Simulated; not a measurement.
**Ta2O5 under strain: Quadrupolar parameters**

The cell is a COD entry, relaxed with PBE at fixed cell and then changed (z stretched by 3 %, ions relaxed).

```
Ta O
1.0
     3.67700    0.00000    0.00000
     0.00000    6.21700    0.00000
     0.00000    0.00000    8.02782
Ta O
4 10
Direct
  0.50000 0.50000 0.50000
  0.50000 0.50000 0.00000
  0.00000 0.00000 0.50000
  0.00000 0.00000 0.00000
  0.99882 0.67816 0.50000
  0.00118 0.32184 0.50000
  0.00118 0.67816 0.00000
  0.99882 0.32184 0.00000
  0.50000 0.50000 0.75000
  0.50000 0.50000 0.25000
  0.50000 0.00000 0.50000
  0.50000 0.00000 0.00000
  0.00000 0.00000 0.75000
  0.00000 0.00000 0.25000
```

Sites (sets of like atoms) are named by element and the number of their first atom in this list.

Computed with an electronic-structure code: DFT, PBE, plane waves and PAW, scalar-relativistic, 420 eV cutoff, Γ-centred 7×4×3 k-points, Fermi–Dirac smearing 0.02 eV.

V_zz is the principal component of the electric field gradient with the largest magnitude, η = (V_xx − V_yy)/V_zz and C_Q = eQV_zz/h. Directions are in the Cartesian axes of the cell vectors above, for the atom listed; none is given where the gradient is under 0.02 or η is above 0.95.

```json
{"site": "Ta1", "first atom": "1", "first shell": "6 O at 2.01–2.15 Å", "V_zz (10²¹ V/m²)": "64.3", "η": "0.46", "direction of V_zz (x, y, z)": "-0.01 1.00 0.00"}
{"site": "Ta3", "first atom": "3", "first shell": "6 O at 1.84–2.01 Å", "V_zz (10²¹ V/m²)": "-55.1", "η": "0.42", "direction of V_zz (x, y, z)": "1.00 0.00 0.00"}
{"site": "O5", "first atom": "5", "first shell": "3 Ta at 2.00–2.15 Å", "V_zz (10²¹ V/m²)": "6.14", "η": "0.49", "direction of V_zz (x, y, z)": "1.00 0.00 0.00"}
{"site": "O9", "first atom": "9", "first shell": "2 Ta at 2.01 Å, angle 180°", "V_zz (10²¹ V/m²)": "-3.47", "η": "0.02", "direction of V_zz (x, y, z)": "1.00 0.00 0.00"}
{"site": "O11", "first atom": "11", "first shell": "2 Ta at 1.84 Å, angle 180°", "V_zz (10²¹ V/m²)": "6.71", "η": "0.11", "direction of V_zz (x, y, z)": "0.00 1.00 0.00"}
{"site": "O13", "first atom": "13", "first shell": "2 Ta at 2.01 Å, angle 180°", "V_zz (10²¹ V/m²)": "-3.10", "η": "0.55", "direction of V_zz (x, y, z)": "1.00 0.00 0.00"}
```

This high-symmetry form of Ta2O5 is unstable when cold, to bending of the straight metal–oxygen–metal chains of this idealised model. The symmetry of the cell holds that distortion back, wholly or in part, and it would change the field gradients, the more the larger the distortion. Without spin–orbit coupling the gradients at and beside Ta can be off by some per cent, at some sites by more. With these PAW files V_zz is typically within 2 to 3 % of all-electron values, but misses above 10 % occur on Ta. With a gap of 0.3 eV on this mesh, the gradients can still move by some per cent as the k-mesh gets denser.

Cost: the run behind this (14 atoms in its input) took 13 s (wall time) on 4 threads of Arm Neoverse V1, with a peak memory of 0.75 GiB. The command was `dft run input.yaml --threads 4 --pin off --max-ram 8192MiB --backend cpu --events-out ev --progress --plain --runs-dir out`. The host was shared, and the program was a development build.
